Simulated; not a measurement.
# What DFT gives for LaN

```yaml
crystal:
  lattice:
    - [3.41432, 0.00000, 0.00000]
    - [0.00000, 3.41432, 0.00000]
    - [0.00000, 0.00000, 3.41432]
  atoms:
    - { symbol: La, position: [0.50000, 0.50000, 0.50000] }
    - { symbol: N, position: [0.00000, 0.00000, 0.00000] }
```

The numbers come from plane-wave PAW DFT: PBE, no spin polarisation, 420 eV, 10×10×10 Γ-centred k points, fermi-dirac occupations (width 0.0853 eV). Nothing was relaxed.

(1) What happens at the Fermi level?

(2) What does the stress say?

(3) What is the formation energy?

(4) What do density and ELF say about some of the short contacts?

(5) Which element gives electrons and which takes them?

Origin: a known structure type with other elements, at an estimated volume, so it need not be a known compound. Caveats: atoms or cell far from equilibrium; f levels without a U or exact exchange are poorly placed.

Results:

(1) It is a metal, with about 0.3 states/eV a cell as the mean within 0.25 eV of the Fermi level, mostly N p (58 %) and La d (29 %).

(2) The pressure is -17.0 GPa (compression positive), so with the atoms held at these fractions the cell would first shrink.

(3) -0.43 eV an atom against the elements' usual phases (free molecules for gases, crystals otherwise, with no correction for O₂ or N₂), so it is bound against them; other compounds may still compete. Relaxing would lower it.

(4) La–N at 2.96 Å: least valence density 0.18 e/Å³ and ELF 0.16 there. La–La at 3.41 Å: least valence density 0.08 e/Å³ and ELF 0.03 there. N–N at 3.41 Å: least valence density 0.09 e/Å³ and ELF 0.13 there. Both are smooth PAW fields, read partly inside the augmentation spheres.

(5) Bader charges in e: La +1.66, N -1.66. In the mean La gives up most and N takes most.

Time and hardware: the run behind this (2 atoms in its input) needed 10 s (wall time) on one thread (processor not recorded). The program was a development build.
